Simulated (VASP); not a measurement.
# Si8H in VASP: work function with PBE

Aim: the work function of Si8H with PBE.

All numbers are computed with VASP 6.6.1; they aren't measurements. Logs are shortened: lines on timing, memory, paths and dates and some standing lists are left out, and cuts for length are marked.

## (1) Starting point

The cell holds a slab with vacuum, 9 atoms: a = 3.867 Å, b = 3.867 Å, c = 29.830 Å, α = 90.00°, β = 90.00°, γ = 120.00°.

The cell was built by a generator and needn't be a form met in nature.

## (2) Work function, PBE

INCAR

```
SYSTEM = Si8H
  ALGO = Normal
  DIPOL = 0.5 0.5 0.500
  EDIFF = 1E-6
  ENCUT = 520
  GGA = PE
  IDIPOL = 3
  ISIF = 2
  ISMEAR = 0
  KPAR = 2
  LASPH = .True.
  LCHARG = .True.
  LDIPOL = .True.
  LREAL = .False.
  LVACPOTAV = .True.
  LVHAR = .True.
  LWAVE = .False.
  NELM = 60
  PREC = Accurate
  SIGMA = 0.05
```

KPOINTS

```
k-points
0
Gamma
  10 10 1
  0 0 0
```

POSCAR

```
Si8H                                    
1.0
    3.8668983000      0.0000000000      0.0000000000
   -1.9334491000      3.3488322000      0.0000000000
    0.0000000000      0.0000000000     29.8297357100
  Si              H             
     8     1
Direct
     0.0000000000000000    0.0000000000000000    0.3545150483512786
     0.6666669999999968    0.3333330000000032    0.3800207772463575
     0.6666669999999968    0.3333330000000032    0.4593020587445287
     0.3333330000000032    0.6666669999999968    0.4857560433737724
     0.3333330000000032    0.6666669999999968    0.5653544094294135
     0.0000000000000000    0.0000000000000000    0.5913261643361573
     0.0000000000000000    0.0000000000000000    0.6713313794677521
     0.6666669999999968    0.3333330000000032    0.6923082357166387
     0.0000000000000000    0.0000000000000000    0.3040953033341039
```

Potentials or basis: VASP PAW PBE potentials, release 64 (Si, H).

The run is started by

```
cat potpaw_PBE.64/Si/POTCAR potpaw_PBE.64/H/POTCAR > POTCAR
mpirun -np 2 vasp_std > vasp.out
```

OUTCAR:

```text
SYSTEM = Si8H
   EDIFF = 1E-6
   ENCUT = 520
   GGA = PE
   ISIF = 2
   ISMEAR = 0
   LASPH = .True.
   LREAL = .False.
   NELM = 60
   PREC = Accurate

 ion  position               nearest neighbor table
   1  0.000  0.000  0.355-   9 1.50   2 2.36   2 2.36   2 2.36
   2  0.667  0.333  0.380-   1 2.36   1 2.36   1 2.36   3 2.36
   3  0.667  0.333  0.459-   2 2.36   4 2.37   4 2.37   4 2.37
   4  0.333  0.667  0.486-   3 2.37   3 2.37   3 2.37   5 2.37
   5  0.333  0.667  0.565-   6 2.36   6 2.36   6 2.36   4 2.37
   6  0.000  0.000  0.591-   5 2.36   5 2.36   5 2.36   7 2.39
   7  0.000  0.000  0.671-   8 2.32   8 2.32   8 2.32   6 2.39
   8  0.667  0.333  0.692-   7 2.32   7 2.32   7 2.32
   9  0.000  0.000  0.304-   1 1.50

  LATTYP: Found a hexagonal cell.
 ALAT       =     3.8668983000
 C/A-ratio  =     7.7141247056

  Lattice vectors:

 A1 = (   3.8668983000,   0.0000000000,   0.0000000000)
 A2 = (  -1.9334491000,   3.3488322000,   0.0000000000)
 A3 = (   0.0000000000,   0.0000000000,  29.8297357100)

Analysis of symmetry for initial positions (statically):
=====================================================================
 Subroutine PRICEL returns:
 Original cell was already a primitive cell.

 Routine SETGRP: Setting up the symmetry group for a
 hexagonal supercell.

 Subroutine GETGRP returns: Found  6 space group operations
 (whereof  6 operations were pure point group operations)
 out of a pool of 24 trial point group operations.

The static configuration has the point symmetry C_3v.

Analysis of symmetry for dynamics (positions and initial velocities):
=====================================================================
 Subroutine PRICEL returns:
 Original cell was already a primitive cell.

 Routine SETGRP: Setting up the symmetry group for a
 hexagonal supercell.

 Subroutine GETGRP returns: Found  6 space group operations
 (whereof  6 operations were pure point group operations)
 out of a pool of 24 trial point group operations.

The dynamic configuration has the point symmetry C_3v.

 Subroutine INISYM returns: Found  6 space group operations
 (whereof  6 operations are pure point group operations),
 and found     1 'primitive' translations

----------------------------------------------------------------------------------------

                                     Primitive cell

  volume of cell :     386.2830

  direct lattice vectors                    reciprocal lattice vectors
     3.866898300  0.000000000  0.000000000     0.258605198  0.149305775  0.000000000
    -1.933449100  3.348832200  0.000000000     0.000000000  0.298611558  0.000000000
     0.000000000  0.000000000 29.829735710     0.000000000  0.000000000  0.033523596

  length of vectors
     3.866898300  3.866898308 29.829735710     0.298611558  0.298611558  0.033523596

  position of ions in fractional coordinates (direct lattice)
     0.000000000  0.000000000  0.354515048
     0.666667000  0.333333000  0.380020777
     0.666667000  0.333333000  0.459302059
     0.333333000  0.666667000  0.485756043
     0.333333000  0.666667000  0.565354409
     0.000000000  0.000000000  0.591326164
     0.000000000  0.000000000  0.671331379
     0.666667000  0.333333000  0.692308236
     0.000000000  0.000000000  0.304095303

  ion indices of the primitive-cell ions
   primitive index   ion index
                 1           1
                 2           2
                 3           3
                 4           4
                 5           5
                 6           6
                 7           7
                 8           8
                 9           9

----------------------------------------------------------------------------------------

 KPOINTS: k-points

Automatic generation of k-mesh.
 Grid dimensions read from file:
 generate k-points for:   10   10    1

 Generating k-lattice:

  Cartesian coordinates                     Fractional coordinates (reciprocal lattice)
     0.025860520  0.014930578  0.000000000     0.100000000 -0.000000000  0.000000000
     0.000000000  0.029861156  0.000000000     0.000000000  0.100000000  0.000000000
     0.000000000  0.000000000  0.033523596     0.000000000  0.000000000  1.000000000

  Length of vectors
     0.029861156  0.029861156  0.033523596

  Shift w.r.t. Gamma in fractional coordinates (k-lattice)
     0.000000000  0.000000000  0.000000000

 Subroutine IBZKPT returns following result:
 ===========================================

 Found     14 irreducible k-points:

 Following reciprocal coordinates:
            Coordinates               Weight
  0.000000  0.000000  0.000000      1.000000
  0.100000 -0.000000  0.000000      6.000000
  0.200000 -0.000000  0.000000      6.000000
  0.300000  0.000000  0.000000      6.000000
  0.400000 -0.000000  0.000000      6.000000
  0.500000 -0.000000  0.000000      3.000000
  0.100000  0.100000  0.000000      6.000000
  0.200000  0.100000  0.000000     12.000000
  0.300000  0.100000  0.000000     12.000000
  0.400000  0.100000  0.000000     12.000000
  0.200000  0.200000  0.000000      6.000000
  0.300000  0.200000  0.000000     12.000000
  0.400000  0.200000  0.000000      6.000000
  0.300000  0.300000  0.000000      6.000000
   k-points           NKPTS =     14   k-points in BZ     NKDIM =     14   number of bands    NBANDS=     21
   number of dos      NEDOS =    301   number of ions     NIONS =      9
   total plane-waves  NPLWV = 201600
   dimension x,y,z NGX =    30 NGY =   30 NGZ =  224
   dimension x,y,z NGXF=    60 NGYF=   60 NGZF=  448
   ions per type =               8   1
   NGX,Y,Z   is equivalent  to a cutoff of  12.90, 12.90, 12.48 a.u.
   NGXF,Y,Z  is equivalent  to a cutoff of  25.80, 25.80, 24.97 a.u.
 SYSTEM =  Si8H
   PREC   = accura    normal or accurate (medium, high low for compatibility)
   ISTART =      0    job   : 0-new  1-cont  2-samecut
   ICHARG =      2    charge: 1-file 2-atom 10-const
   ISPIN  =      1    spin polarized calculation?
   LNONCOLLINEAR =      F non collinear calculations
   LSORBIT =      F    spin-orbit coupling
   LASPH  =      T    aspherical Exc in radial PAW
   ENCUT  =  520.0 eV  38.22 Ry    6.18 a.u.   7.19  7.19 55.46*2*pi/ulx,y,z
   NELM   =     60;   NELMIN=  2; NELMDL= -5     # of ELM steps
   EDIFF  = 0.1E-05   stopping-criterion for ELM
   LREAL  =      F    real-space projection
   EDIFFG = 0.1E-04   stopping-criterion for IOM
   NSW    =      0    number of steps for IOM
   IBRION =     -1    ionic relax: 0-MD 1-quasi-New 2-CG
   NFREE  =      0    steps in history (QN), initial steepest desc. (CG)
   ISIF   =      2    stress and relaxation
   ISYM   =      2    0-nonsym 1-usesym 2-fastsym
   POTIM  = 0.5000    time-step for ionic-motion
   TEBEG  =    0.0;   TEEND  =   0.0 temperature during run
   PSTRESS=    0.0 pullay stress
   NELECT =      33.0000    total number of electrons
   NUPDOWN=      -1.0000    fix difference up-down
   EMIN   =  10.00;   EMAX   =-10.00  energy-range for DOS
   EFERMI =   0.00;   METHOD = LEGACY
   ISMEAR =     0;   SIGMA  =   0.05  broadening in eV -4-tet -1-fermi 0-gaus
   EFERMI_NEDOS =   21; number of points for ismear=-14 and -15
   IALGO  =     38    algorithm
   IMIX   =      4    mixing-type and parameters
     AMIX     =   0.40;   BMIX     =  1.00
     AMIX_MAG =   1.60;   BMIX_MAG =  1.00
  volume/ion in A,a.u.               =      42.92       289.64
  Fermi-wavevector in a.u.,A,eV,Ry     =   0.721015  1.362521  7.073160  0.519863
  Thomas-Fermi vector in A             =   1.810615
   LORBIT       =      0    0 simple, 1 ext, 2 COOP (PROOUT), +10 PAW based schemes
   GGA     = PE    functional components
   LHFCALC =     F    Hartree Fock is set to
   AEXX    =    0.0000 exact exchange contribution
   IVDW    =     0    specifies the selected vdW correction
   LEPSILON=     F    determine dielectric tensor
   LRPA    =     F    only Hartree local field effects (RPA)
 non-spin polarized calculation
 Gauss-broadening in eV      SIGMA  =   0.05
  energy-cutoff  :      520.00
  volume of cell :      386.28
 maximum number of plane-waves:     10449
 NGX is ok and might be reduce to    30
   NGX = 15   NGY = 15   NGZ =111

 dipolmoment           0.000000      0.000000     -0.051097 electrons x Angstroem

 number of electron      33.0000003 magnetization

 dipolmoment           0.000000      0.000000      0.016248 electrons x Angstroem

 Free energy of the ion-electron system (eV)
  ---------------------------------------------------
  ext. energy  EPLUGINS =         0.00000000
  ---------------------------------------------------
  free energy    TOTEN  =       -45.42146616 eV

  energy without entropy =      -45.41622290  energy(sigma->0) =      -45.41884453

 E-fermi :  -0.0750     XC(G=0):  -4.5039

 val. band max:       -0.1324107616   @ k =   0.3000   0.2000   0.0000
 cond. band min:      -0.0711890628   @ k =   0.3000   0.0000   0.0000
 fundamental gap:      0.0612216989
 Fermi energy:        -0.0750254665

 k-point     1 :       0.0000    0.0000    0.0000
  band No.  band energies     occupation
      1     -12.0133      2.00000
      2     -11.5886      2.00000
      3     -10.9056      2.00000
      4     -10.1654      2.00000
      5      -6.8256      2.00000
      6      -5.5602      2.00000
[... 13 lines left out ...]
     20       1.8929      0.00000
     21       2.4190      0.00000

 k-point     2 :       0.1000   -0.0000    0.0000
  band No.  band energies     occupation
      1     -11.8991      2.00000
      2     -11.4754      2.00000
      3     -10.7934      2.00000
      4     -10.0522      2.00000
      5      -6.7794      2.00000
      6      -5.5269      2.00000
[... 13 lines left out ...]
     20       2.1988      0.00000
     21       2.4624      0.00000
[... 247 lines left out ...]
      5      -7.7344      2.00000
      6      -7.0957      2.00000
[... 13 lines left out ...]
     20       2.5503      0.00000
     21       2.9101      0.00000

 k-point    14 :       0.3000    0.3000    0.0000
  band No.  band energies     occupation
      1      -9.3244      2.00000
      2      -9.0806      2.00000
      3      -8.7528      2.00000
      4      -8.3228      2.00000
      5      -7.6806      2.00000
      6      -7.2095      2.00000
[... 13 lines left out ...]
     20       2.4443      0.00000
     21       3.4120      0.00000

------------------------ aborting loop because EDIFF is reached ----------------------------------------

  FORCE on cell =-STRESS in cart. coord.  units (eV):
  Direction    XX          YY          ZZ          XY          YZ          ZX
  --------------------------------------------------------------------------------------
  -------------------------------------------------------------------------------------
  Total        0.6222439      0.6222440     -0.0354910      0.0000000      0.0000000     -0.0000000
  in kB        2.5808675      2.5808676     -0.1472054      0.0000000      0.0000000     -0.0000000
  external PRESSURE =       1.6715099 kB  Pullay stress =       0.0000000 kB

 VOLUME and BASIS-vectors are now :
 -----------------------------------------------------------------------------
  energy-cutoff  :      520.00
  volume of cell :      386.28
      direct lattice vectors                 reciprocal lattice vectors
     3.866898300  0.000000000  0.000000000     0.258605198  0.149305775  0.000000000
    -1.933449100  3.348832200  0.000000000     0.000000000  0.298611558  0.000000000
     0.000000000  0.000000000 29.829735710     0.000000000  0.000000000  0.033523596

 POSITION                                       TOTAL-FORCE (eV/Angst)
 -----------------------------------------------------------------------------------
      0.00000      0.00000     10.57509        -0.000000      0.000000      0.001449
      1.93345      1.11628     11.33592        -0.000000     -0.000000      0.003363
      1.93345      1.11628     13.70086         0.000000     -0.000000      0.001874
     -0.00000      2.23256     14.48997        -0.000000     -0.000000     -0.004346
     -0.00000      2.23256     16.86437         0.000000      0.000000      0.002904
      0.00000      0.00000     17.63910         0.000000     -0.000000     -0.000926
      0.00000      0.00000     20.02564         0.000000      0.000000     -0.001966
      1.93345      1.11628     20.65137         0.000000     -0.000000      0.000250
      0.00000      0.00000      9.07108         0.000000     -0.000000     -0.002602
 -----------------------------------------------------------------------------------
    total drift:                               -0.000068      0.000039      0.000061

  FREE ENERGIE OF THE ION-ELECTRON SYSTEM (eV)
  ---------------------------------------------------
  free  energy   TOTEN  =       -45.4214661625 eV

  energy  without entropy=      -45.4162229023  energy(sigma->0) =      -45.41884453

 vacuum level on the upper side and lower side of the slab         4.521         4.293
```

It took 66 s on 2 MPI ranks of AMD EPYC 9R45 (Zen 5), shared host; peak memory 0.49 GiB.

Results:

```
Free energy                     : -45.4215 eV
Largest force                   : 0.004 eV/Å
Band gap on the k mesh          : none (metal or under the smearing width)
Work function of the upper face : 4.60 eV
Work function of the lower face : 4.37 eV
```

Forces on the atoms (eV/Å):
```
Si   0.000  0.000  0.001
Si   0.000  0.000  0.003
Si   0.000  0.000  0.002
Si   0.000  0.000 -0.004
Si   0.000  0.000  0.003
Si   0.000  0.000 -0.001
Si   0.000  0.000 -0.002
Si   0.000  0.000  0.000
H    0.000  0.000 -0.003
```
